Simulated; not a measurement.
# Energy, volume and coordination in TePbS₄

These are results of DFT PBE, scalar-relativistic, plane waves, PAW, not measurements. All cells share a 420 eV cutoff and Γ-centred k meshes spaced at most about 0.3 Å⁻¹ (about 0.25 or finer for metals, 2π included). No spin polarisation.

These are static total energies at zero pressure. Rows are sorted by volume; energies count from the lowest form computed. Coordination counts S atoms around Pb and Te (those within 1.25 times the shortest such distance or 1.15 times the sum of covalent radii; a plus sign parts nearer from farther groups; the shortest distance is added where it is long for a bond).

```
row   form    source  atoms                       coordination  V (Å³/atom)  gap on mesh (eV)  ΔE (meV/atom)
  1   Amm2  invented      6                       Te 4, Pb 4+4         26.3                 0              0
  2   C2/m  invented      6                         Te 6, Pb 6         27.9                 0             11
  3  P-3m1  invented      6                         Te 6, Pb 6         28.6              0.20              2
  4   Imm2  invented      6              Te 4, Pb 4 from 3.0 Å         34.0              0.70             26
  5  P-6m2  invented      6  Te 2 from 3.9 Å, Pb 12 from 4.9 Å         38.2              0.04              ?
```

The cell of row 5:

```cif
data_structure
_symmetry_space_group_name_H-M 'P-6m2'
_symmetry_Int_Tables_number 187
_cell_length_a 5.2347
_cell_length_b 5.2347
_cell_length_c 9.6528
_cell_angle_alpha 90.000
_cell_angle_beta 90.000
_cell_angle_gamma 120.000
_cell_volume 229.07
loop_
_atom_site_label
_atom_site_type_symbol
_atom_site_symmetry_multiplicity
_atom_site_Wyckoff_symbol
_atom_site_fract_x
_atom_site_fract_y
_atom_site_fract_z
_atom_site_occupancy
Te1 Te 1 b 0.00000 0.00000 0.50000 1
Pb1 Pb 1 f 0.66667 0.33333 0.50000 1
S1 S 2 h 0.33333 0.66667 0.09844 1
S2 S 2 g 0.00000 0.00000 0.09855 1
```

Q: Estimate the missing energy, and say where the row ranks.

A: 58 meV/atom, which puts it above row 4, the highest in the table. The shortest distance is 1.90 Å (S–S) in row 5 and 2.45 Å (S–S) in the lowest form (row 1). Row 5 holds S–S pairs (shortest 1.90 Å); in the lowest form (row 1) the shortest S–S distance is 2.45 Å, near bonding range too.

An observed structure of this formula, if there is one, may be missing.

Weakly bound directions are ill-defined at this level, which has no dispersion term (P-3m1, C2/m, P-6m2), and this can change margins and order among such cells. These runs have no spin–orbit coupling, which can matter for Pb and Te. Kohn–Sham gaps at this level usually fall short of measured ones. The missing spin–orbit coupling can work the other way here. The zero gap of C2/m may come from the functional, which often closes small gaps. Cells relaxed within their symmetry can be saddle points. Some structure types and database cells were kept out of the candidates from the start, so a known form may be missing.
